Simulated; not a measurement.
The calculation used an electronic-structure code, DFT PBE, scalar-relativistic, plane waves, PAW. Settings: cutoff 420 eV, Γ-centred meshes spaced at most about 0.3 Å⁻¹, and about 0.25 Å⁻¹ or finer for metals (2π included), Gaussian smearing. Spin is collinear.

Each guess is relaxed in cell and atoms at zero pressure, on a coarse mesh first where it starts far from rest and then on a converged one. The steps can't lower the symmetry of the start, but it can rise. Energies are static (0 K, no zero-point motion).

Two unrelaxed guesses for YReSe4:

A. (collinear spin from parallel moments)

Space group P4/mmm (No. 123). a = 4.622 Å, b = 4.622 Å, c = 6.537 Å, α = 90.00°, β = 90.00°, γ = 90.00°
```json
{"atom": "Y", "site": "1a", "symmetry": "4/mmm", "x": "0.0000", "y": "0.0000", "z": "0.0000"}
{"atom": "Re", "site": "1d", "symmetry": "4/mmm", "x": "0.5000", "y": "0.5000", "z": "0.5000"}
{"atom": "Se", "site": "4i", "symmetry": "2mm.", "x": "0.5000", "y": "0.0000", "z": "0.2500"}
```

B. (collinear spin from parallel moments)

Space group F-43m (No. 216). a = 8.336 Å, b = 8.336 Å, c = 8.336 Å, α = 90.00°, β = 90.00°, γ = 90.00°
| atom | site | symmetry | x | y | z |
| --- | --- | --- | --- | --- | --- |
| Y | 4d | -43m | 0.2500 | 0.2500 | 0.7500 |
| Re | 4a | -43m | 0.0000 | 0.0000 | 0.0000 |
| Se | 16e | .3m | 0.6254 | 0.1254 | 0.8746 |

Question: Do they relax into the same structure? If not, which is lower?

Answer: No. A ends lower, by 1.23 eV/atom. A: P4/mmm at 23.3 Å³/atom → P4/mmm at 22.8 Å³/atom; B: F-43m at 24.1 Å³/atom → F-43m at 21.7 Å³/atom. Counting Se atoms around Re and Y (those within 1.25 times the shortest such distance or 1.15 times the sum of covalent radii, 1.27 where that leaves under three; the shortest distance is added where it exceeds 1.18 times the sum of covalent radii), the end of A has Y 8, Re 8 and the end of B has Y 12, Re 12 from 3.3 Å. End of A. Conventional cell: a = 4.485 Å, c = 6.792 Å. Around Y lie 8 Se at 2.95 Å; Re has 8 Se at 2.69 Å; around Se lie 2 Re at 2.69 Å, 2 Y at 2.95 Å, 1 Se at 2.97 Å and 4 Se at 3.17 Å. End of B. Conventional cell: a = 8.045 Å. Y is surrounded by 12 Se at 3.34 Å and 4 Re at 3.48 Å; Re is surrounded by 12 Se at 3.33 Å and 4 Y at 3.48 Å; Se has 6 Se at 2.82–2.87 Å, 3 Re at 3.33 Å and 3 Y at 3.34 Å.

Ends held by symmetry can be saddle points. These runs have no spin–orbit coupling, which can matter for Re. Another magnetic order may lie lower.
